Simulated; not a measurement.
**YAu$_{2}$ from its elements: all-electron against pseudopotential results**

```
CELL_PARAMETERS angstrom
-1.87496 1.87496 4.53790
1.87496 -1.87496 4.53790
1.87496 1.87496 -4.53790
ATOMIC_POSITIONS crystal
Y 0.00000 0.00000 0.00000
Au 0.66510 0.66510 0.00000
Au 0.33490 0.33490 0.00000
```

The cell comes from a relaxation on PAW files under the same functional, begun from a database entry that needn't be the ground state.

Computed with an electronic-structure code; functional PBE, scalar-relativistic. Settings: a Γ-centred 14×14×14 k mesh, Fermi–Dirac smearing of 0.05 eV, no spin polarisation. Methods: LAPW: all electrons, basis error target 0.5 meV/atom; PAW: frozen-core files, cutoff 420 eV; norm-conserving: pseudopotentials, cutoff 1034 eV.

The elements are taken as Au fcc, Y hcp, each relaxed on PAW files under the same functional and computed by the same method as the compound; zero-point and thermal terms are left out.

Spin–orbit coupling is left out, which matters for the heavy atoms. The norm-conserving files are those that the library serves for this functional.

(1) What is the formation energy by LAPW, and how far do the other methods lie from it?

(2) Give the LAPW value for one formula unit in kJ/mol.

Answers

(1) -0.880 eV/atom; PAW +0.4 meV/atom; norm-conserving +0.6 meV/atom. The compound is bound against these elements; other compounds of the system weren't compared.

(2) -0.880 eV/atom × 3 atoms × 96.485 kJ/(mol·eV) = -254.7 kJ/mol, at zero temperature and without zero-point motion.

Time and hardware: 3 timed runs behind this (inputs of 3 atoms) took 7 to 94 s of wall time each, on 2 threads of Intel Xeon 6975P-C (Granite Rapids). Launch command: `dft run input.yaml --threads 2 --pin off --max-ram 6144MiB --backend cpu --events-out ev --progress --plain --runs-dir out`. The hosts were shared, so the times are rough. The program was a development build.
